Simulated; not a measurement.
Computed with DFT PBE, scalar-relativistic, plane waves, PAW. Settings: cutoff 420 eV, Γ-centred meshes spaced at most about 0.3 Å⁻¹, and about 0.25 Å⁻¹ or finer for metals (2π included), Gaussian smearing. No spin polarisation.

These are static total energies at zero pressure.

Two relaxed structures of GaSb3:

A.

```xyz
4
Lattice="3.1419 0.0000 0.0000 0.0000 4.2817 0.0000 0.0000 0.0000 8.1247" Properties=species:S:1:pos:R:3 pbc="T T T"
Ga    0.0000    2.1408    0.0000
Sb    1.5710    2.1408    4.0624
Sb    1.5710    0.0000    1.8119
Sb    1.5710    0.0000    6.3128
```

B.

```xyz
4
Lattice="4.3935 0.0000 0.0000 -2.1968 3.8049 0.0000 0.0000 0.0000 7.4945" Properties=species:S:1:pos:R:3 pbc="T T T"
Ga    0.0000    2.5366    0.9825
Sb    0.0000    0.0000    0.0477
Sb    0.0000    2.5366    3.7280
Sb    2.1968    1.2683    5.2170
```

Question: Which form is favoured at zero pressure, and by what margin per atom?

Answer: B is lower, by 85 meV/atom. A has space group Pmmm (No. 47), 27.3 Å³/atom and no gap on its mesh; B has space group P3m1 (No. 156), 31.3 Å³/atom and no gap. Counting Sb atoms around Ga (those within 1.25 times the shortest such distance or 1.15 times the sum of covalent radii, 1.27 where that leaves under three; the shortest distance is added where it exceeds 1.18 times the sum of covalent radii), A has Ga 8 from 3.2 Å and B has Ga 4. B holds Sb–Sb nets (shortest 2.94 Å); in A the shortest Sb–Sb distance is 3.11 Å, near bonding range too. The lower one is the more open, so pressure narrows the difference. In A, around Ga lie 2 Ga at 3.14 Å and 8 Sb at 3.21 Å; Sb on a site of symmetry mmm is surrounded by 6 Sb at 3.11–3.14 Å; Sb on a site of symmetry mm2 has 4 Sb at 3.11–3.14 Å, 4 Ga at 3.21 Å and 1 Sb at 3.62 Å. In B, around Ga lie 4 Sb at 2.70–2.75 Å; Sb on its first site has 3 Ga at 2.70 Å and 3 Sb at 3.44 Å; Sb on its second site has 1 Ga at 2.75 Å and 3 Sb at 2.94 Å; 1 more site not described. Both come from invented guesses. The lowest form computed isn't among them: it has space group P3m1 (No. 156), 31.0 Å³/atom and lies 25 meV/atom below the best shown.

These runs have no spin–orbit coupling, which can matter for Sb. Cells relaxed within their symmetry can be saddle points. Some candidate types were left out of the draw beforehand, so a known form may be missing.
